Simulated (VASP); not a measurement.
# KTaO3 (001), KO below and TaO2 above, 4 units in VASP, part 4 of 5

How does KTaO3 (001), KO below and TaO2 above, 4 units behave as a surface?

VASP 6.6.1; PBE; plane waves and PAW (K_pv, O, Ta).

So far. Step 3 (Going on with the relaxation): The run ended after 31 ionic steps, 0.018 eV below its first step, once the forces on the free atoms met EDIFFG = -0.03. Step 4 (Potential and states of the slab): The vacuum level lies 5.55 eV above the highest filled level at the upper face; the two faces differ by 1.92 eV, the step that the slab's dipole of 0.169 e·Å makes.

### Step 5. The slab in a field, field -0.1

A field across the slab, with the atoms held, gives the electronic response: the dipole changes linearly with the field, and the energy has a linear term from the slab's own dipole and a quadratic one from its polarisability.

The input, INCAR:

```
SYSTEM = KTaO3
PREC = Normal
ENCUT = 400
EDIFF = 1E-06
NELM = 120
ISMEAR = -1
SIGMA = 0.03
LREAL = Auto
ALGO = Fast
GGA = PE
NBANDS = 80
LORBIT = 11
LWAVE = .FALSE.
LCHARG = .FALSE.
KPAR = 4
IDIPOL = 3
LDIPOL = .TRUE.
DIPOL = 0.5 0.5 0.506
EFIELD = -0.1
LVHAR = .TRUE.
```

The input, POSCAR:

```
KTaO3
1.0
    3.9900000000      0.0000000000      0.0000000000
    0.0000000000      3.9900000000      0.0000000000
    0.0000000000      0.0000000000     31.9650000000
K O Ta
4 12 4
Direct
    0.0000000000      0.0000000000      0.2647534231
    0.0000000000      0.0000000000      0.3976153401
    0.0000000000      0.0000000000      0.5303061743
    0.0000000000      0.0000000000      0.6635156601
    0.5000000000      0.5000000000      0.2713604486
    0.0000000000      0.5000000000      0.3354148100
    0.5000000000      0.0000000000      0.3354148100
    0.5000000000      0.5000000000      0.4040045836
    0.0000000000      0.5000000000      0.4685886274
    0.5000000000      0.0000000000      0.4685886274
    0.5000000000      0.5000000000      0.5362462720
    0.0000000000      0.5000000000      0.6009969689
    0.5000000000      0.0000000000      0.6009969689
    0.5000000000      0.5000000000      0.6680506981
    0.0000000000      0.5000000000      0.7341828528
    0.5000000000      0.0000000000      0.7341828528
    0.5000000000      0.5000000000      0.3290168003
    0.5000000000      0.5000000000      0.4619662309
    0.5000000000      0.5000000000      0.5941903519
    0.5000000000      0.5000000000      0.7254315249
```

The input, KPOINTS:

```
Automatic mesh
0
Gamma
8 8 1
0 0 0
```

The projector-augmented-wave data sets are K_pv, O and Ta (PBE family, release 64).

Command:

```console
$ mpirun -np 4 vasp_std
```

Log:

```text
[... set-up lines as in an earlier step ...]
 entering main loop
       N       E                     dE             d eps       ncg     rms          rms(c)
DAV:   1     0.986681539643E+03    0.98668E+03   -0.47271E+04  2480   0.108E+03
DAV:   2    -0.673181844655E+02   -0.10540E+04   -0.10203E+04  3168   0.313E+02
DAV:   3    -0.194514559107E+03   -0.12720E+03   -0.12616E+03  2872   0.115E+02
DAV:   4    -0.198276042015E+03   -0.37615E+01   -0.37414E+01  3064   0.212E+01
DAV:   5    -0.198373250492E+03   -0.97208E-01   -0.97021E-01  3216   0.327E+00    0.674E+01
RMM:   6    -0.164022119090E+03    0.34351E+02   -0.14332E+02  2782   0.316E+01    0.266E+01
RMM:   7    -0.163270674911E+03    0.75144E+00   -0.10999E+01  2936   0.943E+00    0.141E+01
RMM:   8    -0.163005875267E+03    0.26480E+00   -0.37148E+00  2921   0.578E+00    0.245E+00
RMM:   9    -0.162987849779E+03    0.18025E-01   -0.82775E-01  3222   0.217E+00    0.959E-01
RMM:  10    -0.162962177434E+03    0.25672E-01   -0.94946E-02  3086   0.790E-01    0.651E-01
RMM:  11    -0.162946975403E+03    0.15202E-01   -0.30584E-02  3063   0.438E-01    0.352E-01
RMM:  12    -0.162943722214E+03    0.32532E-02   -0.99028E-03  3224   0.231E-01    0.185E-01
RMM:  13    -0.162939965212E+03    0.37570E-02   -0.37066E-03  3016   0.149E-01    0.769E-02
RMM:  14    -0.162939695893E+03    0.26932E-03   -0.23012E-03  3143   0.913E-02    0.537E-02
RMM:  15    -0.162940749163E+03   -0.10533E-02   -0.13761E-03  3073   0.706E-02    0.204E-02
RMM:  16    -0.162940995973E+03   -0.24681E-03   -0.47526E-04  3244   0.395E-02    0.130E-02
RMM:  17    -0.162941639472E+03   -0.64350E-03   -0.12671E-04  3027   0.216E-02    0.808E-03
RMM:  18    -0.162941992409E+03   -0.35294E-03   -0.59658E-05  2788   0.133E-02    0.599E-03
RMM:  19    -0.162942224811E+03   -0.23240E-03   -0.39238E-05  2690   0.994E-03    0.436E-03
RMM:  20    -0.162942331694E+03   -0.10688E-03   -0.20173E-05  2633   0.724E-03    0.228E-03
RMM:  21    -0.162942411326E+03   -0.79631E-04   -0.62430E-06  2401   0.470E-03    0.202E-03
RMM:  22    -0.162942431897E+03   -0.20572E-04   -0.15849E-06  2162   0.256E-03    0.809E-04
RMM:  23    -0.162942453029E+03   -0.21132E-04   -0.10693E-06  2049   0.226E-03    0.559E-04
RMM:  24    -0.162942460818E+03   -0.77888E-05   -0.46199E-07  1783   0.141E-03    0.244E-04
RMM:  25    -0.162942463153E+03   -0.23349E-05   -0.13859E-07  1553   0.971E-04    0.148E-04
RMM:  26    -0.162942463920E+03   -0.76742E-06   -0.47264E-08  1293   0.706E-04
   1 F= -.16294246E+03 E0= -.16294246E+03  d E =-.814947E-11
```

It took 73 s on 4 MPI ranks of Intel Xeon Platinum 8488C (Sapphire Rapids), shared host; peak memory 1.6 GiB; 4.8 min of CPU time.

OUTCAR, selected parts (step 5):

```text
   NELECT =     120.0000    total number of electrons

 dipolmoment           0.000000      0.000000      0.053956 electrons x Angstroem

 E-fermi :  -0.9862

 k-point     1 :       0.0000    0.0000    0.0000
  band No.  band energies     occupation
    ...
     56      -2.8620      2.00000
     57      -2.8210      2.00000
     58      -2.8210      2.00000
     59      -2.5645      2.00000
     60      -2.5645      2.00000
     61       0.0259      0.00000
     62       0.1956      0.00000
     63       0.2960      0.00000
     64       0.3043      0.00000
     65       0.8230      0.00000
    ...

  Total       -9.4881712     -9.4881712     -7.5013115      0.0000000      0.0000000      0.0000000
  in kB      -29.8725704    -29.8725704    -23.6171388      0.0000000      0.0000000      0.0000000
  external PRESSURE =     -27.7874266 kB  Pullay stress =       0.0000000 kB

 POSITION                                       TOTAL-FORCE (eV/Angst)
 -----------------------------------------------------------------------------------
      0.00000      0.00000      8.46284         0.000000      0.000000      0.013802
      0.00000      0.00000     12.70977         0.000000     -0.000000      0.034070
      0.00000      0.00000     16.95124         0.000000     -0.000000      0.000134
      0.00000      0.00000     21.20928        -0.000000      0.000000      0.026217
      1.99500      1.99500      8.67404        -0.000000     -0.000000     -0.075352
      0.00000      1.99500     10.72153        -0.000000      0.000000     -0.034720
      1.99500      0.00000     10.72153        -0.000000     -0.000000     -0.034720
      1.99500      1.99500     12.91401        -0.000000     -0.000000     -0.114550
      0.00000      1.99500     14.97844         0.000000     -0.000000     -0.014910
      1.99500      0.00000     14.97844        -0.000000      0.000000     -0.014910
      1.99500      1.99500     17.14111        -0.000000     -0.000000     -0.101596
      0.00000      1.99500     19.21087        -0.000000      0.000000     -0.031885
      1.99500      0.00000     19.21087        -0.000000     -0.000000     -0.031885
      1.99500      1.99500     21.35424        -0.000000     -0.000000     -0.086909
      0.00000      1.99500     23.46815        -0.000000     -0.000000     -0.012706
      1.99500      0.00000     23.46815        -0.000000     -0.000000     -0.012706
      1.99500      1.99500     10.51702        -0.000000     -0.000000      0.160930
      1.99500      1.99500     14.76675        -0.000000      0.000000      0.133603
      1.99500      1.99500     18.99329        -0.000000     -0.000000      0.113280
      1.99500      1.99500     23.18842         0.000000     -0.000000      0.084813
 -----------------------------------------------------------------------------------
    total drift:                                0.000000      0.000000     -0.034687

  FREE ENERGIE OF THE ION-ELECTRON SYSTEM (eV)
  ---------------------------------------------------
  free  energy   TOTEN  =      -162.9424639205 eV

  energy  without entropy=     -162.9424639205  energy(sigma->0) =     -162.94246392

 vacuum level on the upper side and lower side of the slab         4.644         0.915

[... 8 parts as in an earlier step ...]

[... 9 further parts left out ...]
```

This step gave:

* electronic cycles: 26
* free energy (TOTEN): -162.9425 eV
* Fermi energy: -0.9862 eV
* dipole moment: 0, 0, 0.05396 e·Å
* gap on the k-mesh: 1.665 eV
* least direct gap on the k-mesh: 2.590 eV

The planar average of the electrostatic potential oscillates, so the rows of the table below give means over windows of 2 Å about each position, cut where the curve ends. Its maxima inside the range that stand out by 2 % of the span (Å: eV): 8.0: 2.81, 9.3: 1.44, 12.2: 3.26, 13.5: 1.70, 16.5: 3.10, 17.8: 1.54, 20.7: 2.89, 22.0: 1.38, 31.7: 5.63. Its minima: 0.5: 1.90, 8.7: -0.475, 10.7: -10.3, 13.0: -0.0187, 14.9: -10.3, 17.2: -0.153, 19.2: -10.4, 21.4: -0.320, 23.4: -9.76.

Zero at the Fermi level. The planar average of the electrostatic potential by height; means over each step:

height (Å), planar average of the electrostatic potential (eV) and a bar from the least value:
```
        0        2.4 ####################
        2        2.1 ###################
        4        2.3 ###################
        6        2.4 ####################
        8        1.5 #################
       10       -3.7 
       12        0.7 ##############
       14       -2.4 ####
       16       -0.6 ##########
       18       -1.4 #######
       20       -2.0 #####
       22       -0.5 ##########
       24       -2.0 #####
       26        5.0 #############################
       28        5.3 #############################
       30        5.5 ##############################
```

Force by atom:

```tsv
atom	x (eV/Å)	y (eV/Å)	z (eV/Å)	size
K1	0.000	0.000	0.014	0.014
K2	0.000	0.000	0.034	0.034
K3	0.000	0.000	0.000	0.000
K4	0.000	0.000	0.026	0.026
O5	0.000	0.000	-0.075	0.075
O6	0.000	0.000	-0.035	0.035
O7	0.000	0.000	-0.035	0.035
O8	0.000	0.000	-0.115	0.115
O9	0.000	0.000	-0.015	0.015
O10	0.000	0.000	-0.015	0.015
O11	0.000	0.000	-0.102	0.102
O12	0.000	0.000	-0.032	0.032
O13	0.000	0.000	-0.032	0.032
O14	0.000	0.000	-0.087	0.087
O15	0.000	0.000	-0.013	0.013
O16	0.000	0.000	-0.013	0.013
Ta17	0.000	0.000	0.161	0.161
Ta18	0.000	0.000	0.134	0.134
Ta19	0.000	0.000	0.113	0.113
Ta20	0.000	0.000	0.085	0.085
```

Energy at zero smearing: -162.94246 eV.

### Step 6. The slab in a field, field 0.1

Edit INCAR of step 5 so:

```diff
@@ -18,3 +18,3 @@
 DIPOL = 0.5 0.5 0.506
-EFIELD = -0.1
+EFIELD = 0.1
 LVHAR = .TRUE.
```

POSCAR is that of step 5.

KPOINTS is that of step 5.

Command:

```console
$ mpirun -np 4 vasp_std
```

Log:

```text
[... set-up lines as in an earlier step ...]
 entering main loop
       N       E                     dE             d eps       ncg     rms          rms(c)
DAV:   1     0.991208584215E+03    0.99121E+03   -0.47233E+04  2480   0.108E+03
DAV:   2    -0.673644635656E+02   -0.10586E+04   -0.10262E+04  3160   0.313E+02
DAV:   3    -0.194319834407E+03   -0.12696E+03   -0.12589E+03  2864   0.115E+02
DAV:   4    -0.197915750896E+03   -0.35959E+01   -0.35760E+01  3016   0.208E+01
DAV:   5    -0.198006257313E+03   -0.90506E-01   -0.90399E-01  3200   0.317E+00    0.673E+01
RMM:   6    -0.164303748302E+03    0.33703E+02   -0.13916E+02  2732   0.313E+01    0.267E+01
RMM:   7    -0.163433859853E+03    0.86989E+00   -0.10812E+01  2892   0.967E+00    0.147E+01
RMM:   8    -0.163070814369E+03    0.36305E+00   -0.40127E+00  2881   0.575E+00    0.262E+00
RMM:   9    -0.163016251398E+03    0.54563E-01   -0.71638E-01  3100   0.217E+00    0.955E-01
RMM:  10    -0.162997559651E+03    0.18692E-01   -0.13221E-01  3099   0.871E-01    0.542E-01
RMM:  11    -0.162980726281E+03    0.16833E-01   -0.34947E-02  3060   0.432E-01    0.268E-01
RMM:  12    -0.162976933975E+03    0.37923E-02   -0.95810E-03  3220   0.214E-01    0.174E-01
RMM:  13    -0.162973781743E+03    0.31522E-02   -0.36706E-03  3015   0.136E-01    0.687E-02
RMM:  14    -0.162973669822E+03    0.11192E-03   -0.20314E-03  3100   0.877E-02    0.581E-02
RMM:  15    -0.162974501168E+03   -0.83135E-03   -0.10611E-03  3113   0.611E-02    0.248E-02
RMM:  16    -0.162974864497E+03   -0.36333E-03   -0.44108E-04  3075   0.388E-02    0.204E-02
RMM:  17    -0.162975576142E+03   -0.71165E-03   -0.23210E-04  3137   0.284E-02    0.131E-02
RMM:  18    -0.162975757757E+03   -0.18161E-03   -0.43267E-05  2940   0.123E-02    0.712E-03
RMM:  19    -0.162976045478E+03   -0.28772E-03   -0.39546E-05  2763   0.116E-02    0.537E-03
RMM:  20    -0.162976172914E+03   -0.12744E-03   -0.25178E-05  2623   0.779E-03    0.438E-03
RMM:  21    -0.162976238456E+03   -0.65542E-04   -0.68533E-06  2417   0.478E-03    0.371E-03
RMM:  22    -0.162976287385E+03   -0.48929E-04   -0.28856E-06  2227   0.328E-03    0.176E-03
RMM:  23    -0.162976296550E+03   -0.91651E-05   -0.50214E-07  1884   0.169E-03    0.113E-03
RMM:  24    -0.162976320294E+03   -0.23744E-04   -0.11192E-06  2027   0.227E-03    0.548E-04
RMM:  25    -0.162976325064E+03   -0.47700E-05   -0.28010E-07  1532   0.114E-03    0.213E-04
RMM:  26    -0.162976328656E+03   -0.35922E-05   -0.18046E-07  1651   0.105E-03    0.271E-04
RMM:  27    -0.162976329020E+03   -0.36405E-06   -0.48360E-08  1150   0.637E-04
   1 F= -.16297633E+03 E0= -.16297633E+03  d E =-.235271E-10
```

Elapsed: 79 s, on 4 MPI ranks; peak memory 1.6 GiB; 5.2 min of CPU time.

Parts of OUTCAR (step 6):

```text
   NELECT =     120.0000    total number of electrons

 dipolmoment           0.000000      0.000000      0.284861 electrons x Angstroem

 E-fermi :  -1.0956

 k-point     1 :       0.0000    0.0000    0.0000
  band No.  band energies     occupation
    ...
     56      -2.9130      2.00000
     57      -2.7988      2.00000
     58      -2.7988      2.00000
     59      -2.5515      2.00000
     60      -2.5515      2.00000
     61      -0.1107      0.00000
     62      -0.0224      0.00000
     63       0.2710      0.00000
     64       0.5725      0.00000
     65       1.0791      0.00000
    ...

  Total       -9.2416511     -9.2416511     -7.7296058      0.0000000      0.0000000      0.0000000
  in kB      -29.0964263    -29.0964263    -24.3359009      0.0000000      0.0000000      0.0000000
  external PRESSURE =     -27.5095845 kB  Pullay stress =       0.0000000 kB

 POSITION                                       TOTAL-FORCE (eV/Angst)
 -----------------------------------------------------------------------------------
      0.00000      0.00000      8.46284        -0.000000     -0.000000     -0.066087
      0.00000      0.00000     12.70977         0.000000     -0.000000     -0.025086
      0.00000      0.00000     16.95124         0.000000     -0.000000     -0.058643
      0.00000      0.00000     21.20928         0.000000     -0.000000     -0.034420
      1.99500      1.99500      8.67404         0.000000      0.000000      0.100494
      0.00000      1.99500     10.72153         0.000000     -0.000000      0.029416
      1.99500      0.00000     10.72153         0.000000      0.000000      0.029416
      1.99500      1.99500     12.91401         0.000000     -0.000000      0.094323
      0.00000      1.99500     14.97844         0.000000      0.000000      0.049276
      1.99500      0.00000     14.97844         0.000000     -0.000000      0.049276
      1.99500      1.99500     17.14111         0.000000     -0.000000      0.105713
      0.00000      1.99500     19.21087        -0.000000     -0.000000      0.032423
      1.99500      0.00000     19.21087         0.000000     -0.000000      0.032423
      1.99500      1.99500     21.35424         0.000000      0.000000      0.102642
      0.00000      1.99500     23.46815         0.000000     -0.000000      0.050607
      1.99500      0.00000     23.46815         0.000000      0.000000      0.050607
      1.99500      1.99500     10.51702         0.000000     -0.000000     -0.109848
      1.99500      1.99500     14.76675         0.000000     -0.000000     -0.144502
      1.99500      1.99500     18.99329         0.000000     -0.000000     -0.164505
      1.99500      1.99500     23.18842         0.000000     -0.000000     -0.123524
 -----------------------------------------------------------------------------------
    total drift:                                0.000000      0.000000     -0.034976

  FREE ENERGIE OF THE ION-ELECTRON SYSTEM (eV)
  ---------------------------------------------------
  free  energy   TOTEN  =      -162.9763290202 eV

  energy  without entropy=     -162.9763290202  energy(sigma->0) =     -162.97632902

 vacuum level on the upper side and lower side of the slab         2.841         2.720

[... 8 parts as in an earlier step ...]

[... 9 further parts left out ...]
```

Numbers from this step:

```yaml
electronic_cycles: 27
free_energy_toten: -162.9763 eV
fermi_energy: -1.096 eV
dipole_moment: 0, 0, 0.2849 e·Å
gap_on_the_k_mesh: 1.604 eV
least_direct_gap_on_the_k_mesh: 2.441 eV
```

The planar average of the electrostatic potential oscillates, so the rows of the table below give means over windows of 1 Å about each position, cut where the curve ends. Its maxima inside the range that stand out by 2 % of the span (Å: eV): 7.9: 3.30, 9.3: 1.87, 12.2: 3.55, 13.5: 1.93, 16.5: 3.18, 17.8: 1.57, 20.7: 2.76, 22.0: 1.20, 25.7: 4.50. Its minima: 7.4: 2.86, 8.7: -0.0218, 10.7: -9.88, 13.0: 0.227, 14.9: -10.1, 17.2: -0.110, 19.2: -10.5, 21.4: -0.481, 23.4: -9.99.

Zero at the Fermi level. Table of planar average of the electrostatic potential by height; means over each step:

```tsv
height (Å)	planar average of the electrostatic potential (eV)
0	3.85
1	3.77
2	3.67
3	3.57
4	3.47
5	3.37
6	3.26
7	3.02
8	2.56
9	0.817
10	-2.78
11	-5.79
12	2.77
13	0.927
14	-0.631
15	-7.81
16	1.63
17	0.899
18	0.164
19	-7.88
20	-0.528
21	1.10
22	0.220
23	-6.00
24	-2.24
25	4.23
26	4.48
27	4.40
28	4.30
29	4.20
30	4.10
31	4.00
```

Force by atom:

```tsv
atom	x (eV/Å)	y (eV/Å)	z (eV/Å)	size
K1	0.000	0.000	-0.066	0.066
K2	0.000	0.000	-0.025	0.025
K3	0.000	0.000	-0.059	0.059
K4	0.000	0.000	-0.034	0.034
O5	0.000	0.000	0.100	0.100
O6	0.000	0.000	0.029	0.029
O7	0.000	0.000	0.029	0.029
O8	0.000	0.000	0.094	0.094
O9	0.000	0.000	0.049	0.049
O10	0.000	0.000	0.049	0.049
O11	0.000	0.000	0.106	0.106
O12	0.000	0.000	0.032	0.032
O13	0.000	0.000	0.032	0.032
O14	0.000	0.000	0.103	0.103
O15	0.000	0.000	0.051	0.051
O16	0.000	0.000	0.051	0.051
Ta17	0.000	0.000	-0.110	0.110
Ta18	0.000	0.000	-0.145	0.145
Ta19	0.000	0.000	-0.165	0.165
Ta20	0.000	0.000	-0.124	0.124
```

Energy at zero smearing: -162.97633 eV.

### Step 7. Putting the energies together

This step: slab, PBE; plane waves and PAW (VASP 6.6.1).

No new run; the numbers come from the runs before.

Numbers from this step:

* polarisability per area of the slab or monolayer: 1.044 Å
* ionisation potential at the upper face: 5.553 eV

VASP counts both for electrons: a positive EFIELD is a field along -c, and a positive dipole, in electrons times A, points along -c. Field, by row:

```tsv
EFIELD (eV/Å)	dipole along z (e Å)	energy change (eV)
-0.1	0.05396	0.01116
0	0.1694	0
0.1	0.2849	-0.0227
```

The polarisability is the slope of the dipole against the field, as a volume for each unit of area.

(Part 4 of 5 ends here.)

[Lines on the potential files, build, host, timing and source positions are cut from VASP's logs without a mark.]

[Logs are printed without paths, hosts, clocks, repeated set-up lines and the standing remarks that a program may print on its own settings, such as how far it seeks lower states.]

[Hosts, paths, dates, database ids (printed as entryN), source tags and the programs' standing remarks are cut or masked in the printed files.]

[In band tables of VASP the shares of atoms and orbitals are scaled to a sum of 1 inside the atoms' spheres.]

[Runs that stopped without an error message from VASP are left out.]
